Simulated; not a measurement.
NaFeO2-type NaGdSe2

Computed with an electronic-structure code (plane waves, PAW, 420 eV cutoff): PBE+U (U_eff = 6 eV on Gd 4f), scalar-relativistic, collinear spin, Γ-centred 3×6×6 mesh, 0.05 eV Gaussian smearing; PAW files: the program's generated set soft_2.

```cif
data_structure
_symmetry_space_group_name_H-M 'P 1'
_symmetry_Int_Tables_number 1
_cell_length_a 14.8259
_cell_length_b 7.4130
_cell_length_c 7.4130
_cell_angle_alpha 32.859
_cell_angle_beta 32.859
_cell_angle_gamma 32.859
_cell_volume 213.39
loop_
_atom_site_label
_atom_site_type_symbol
_atom_site_fract_x
_atom_site_fract_y
_atom_site_fract_z
_atom_site_occupancy
Na1 Na 0.25000 0.50000 0.50000 1
Gd1 Gd 0.00000 0.00000 0.00000 1
Se1 Se 0.12807 0.25614 0.25614 1
Se2 Se 0.37193 0.74386 0.74386 1
Na2 Na 0.75000 0.50000 0.50000 1
Gd2 Gd 0.50000 0.00000 0.00000 1
Se3 Se 0.62807 0.25614 0.25614 1
Se4 Se 0.87193 0.74386 0.74386 1
```

The cell came from substitution into a structure type; whether the compound takes it is for experiment to say.

Starting moments: Gd 7.7 μB on each such atom, all parallel.

The run ends ferromagnetic, with site spin moments Gd 7.01 μB.

The cell above (space group R-3m at a tolerance of 0.05 Å) comes from a relaxation within its symmetry on a finer mesh. All atoms were then moved at random (spread 0.15 Å) and the cell was relaxed without symmetry.

Task: Does the structure survive?

Result: It returns: the energy ends within 0.1 meV/atom of the undisturbed cell and space group R-3m is found again (tolerance 0.05 Å). The test covers only distortions that fit this cell.

(step (a selection, trial steps included), E − E(end) (meV/atom)): (1, 192.6), (2, 52.8), (3, 13.9), (4, 2.5), (5, 0.0), (6, 0.0)

Spin–orbit coupling, which matters for such heavy elements, is left out. Site moments are of spin, integrated over atomic spheres. Only parallel moments were tried, so the real magnetic order may be another.

Wall time of the runs with 8 atoms in the input, where recorded: PBE+U single point, 65 s; PBE+U cell relaxation, 13 min. They ran on 2 threads of Arm Neoverse V2. Launch command: `dft run input.yaml --threads 2 --pin off --max-ram 2662MiB --backend cpu --events-out ev --progress --plain --runs-dir out`. The times give a sense of scale, and aren't a controlled comparison. The hosts were shared, so the times are rough. The program was a development build.
